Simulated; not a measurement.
# BaThO3 (perovskite): equation of state and elastic constants

One table from this session's results is given with a row withheld; the runs are named, their logs left out.

Program: an electronic-structure code. Level of theory: DFT r²SCAN, scalar-relativistic, plane waves, PAW. These are calculated values, not measurements.

## Starting point

Symmetry: Pm-3m, No. 221, cubic system. Conventional cell: a = 4.574 Å, b = 4.574 Å, c = 4.574 Å, α = 90.00°, β = 90.00°, γ = 90.00°. Ba (site symmetry m-3m) has 12 O at 3.23 Å as nearest neighbours. Th (site symmetry m-3m) has 6 O at 2.29 Å as nearest neighbours. Around O (site symmetry 4/mmm) lie 2 Th at 2.29 Å and 4 Ba at 3.23 Å.

As a file:

```xyz
5
Lattice="4.5744 0.0000 0.0000 0.0000 4.5744 0.0000 0.0000 0.0000 4.5744" Properties=species:S:1:pos:R:3 pbc="T T T"
Ba    0.0000    0.0000    0.0000
Th    2.2872    2.2872    2.2872
O     0.0000    2.2872    2.2872
O     2.2872    2.2872    0.0000
O     2.2872    0.0000    2.2872
```

This cell comes from an earlier session at r²SCAN: 19.144 Å³/atom at 0.00 GPa, on a 6×6×6 mesh.

Volume factors to run: 0.980, 1.020, 0.960, 1.040, 1.070.

The first run:

The input, input.yaml:

```yaml
crystal:
  lattice:
    - [4.5437054324, 0.0, 0.0]
    - [0.0, 4.5437054324, 0.0]
    - [0.0, 0.0, 4.5437054324]
  atoms:
    - { symbol: Ba, position: [0.0, 0.0, 0.0] }
    - { symbol: Th, position: [0.5, 0.5, 0.5] }
    - { symbol: O, position: [0.0, 0.5, 0.5] }
    - { symbol: O, position: [0.5, 0.5, 0.0] }
    - { symbol: O, position: [0.5, 0.0, 0.5] }
basis:
  ecutwfc: 500
  ecutrho_ratio: 4
kpoints:
  mp_grid: { grid: [6, 6, 6] }
hamiltonian:
  xc: r2scan
scf:
  occupations: { method: gaussian, width: 0.05 }
output:
  forces: true
  stress: true
  eigenvalues: true
```

Among the steps run: Volume × 0.980; Volume × 1.020; At 0.960 of the relaxed volume; Scaling the volume by 1.040; Volume × 1.070.

One of the session's tables, all rows but one given; the rest of the session is left out.

It belongs to the step «The fit». 

| volume (Å³/atom) | energy (meV/atom) | pressure (GPa) | gap (eV) |
| --- | --- | --- | --- |
| 18.378 | 12.23 | 5.30 | 3.50 |
| 18.761 | ? | ? | ? |
| 19.144 | 0.00 | 0.00 | 3.69 |
| 19.527 | 2.76 | -2.27 | 3.77 |
| 19.910 | 10.69 | -4.32 | 3.83 |
| 20.484 | 31.17 | -7.03 | 3.81 |

Estimate the missing values for volume (Å³/atom) = 18.761.

Worked estimate for «energy (meV/atom)». A straight line through the neighbours (18.378, 12.23) and (19.144, 0.00) gives 12.23 + (0.00 − 12.23) × (18.761 − 18.378) / (19.144 − 18.378) = 6.12; a parabola fitted to 3 rows on both sides gives 3.16.

As computed: energy (meV/atom): 2.95; pressure (GPa): 2.51; gap (eV): 3.60. In «energy (meV/atom)» the line misses by +3.17 and the parabola by +0.21.

Wall-clock times with 5 atoms in the input, where recorded: r2SCAN single point (6 runs), 13 to 35 s each; r2SCAN elastic-constant run, 89 s. They ran on 8 threads (processor not recorded). The times give a sense of scale, and aren't a controlled comparison. The program was a development build.
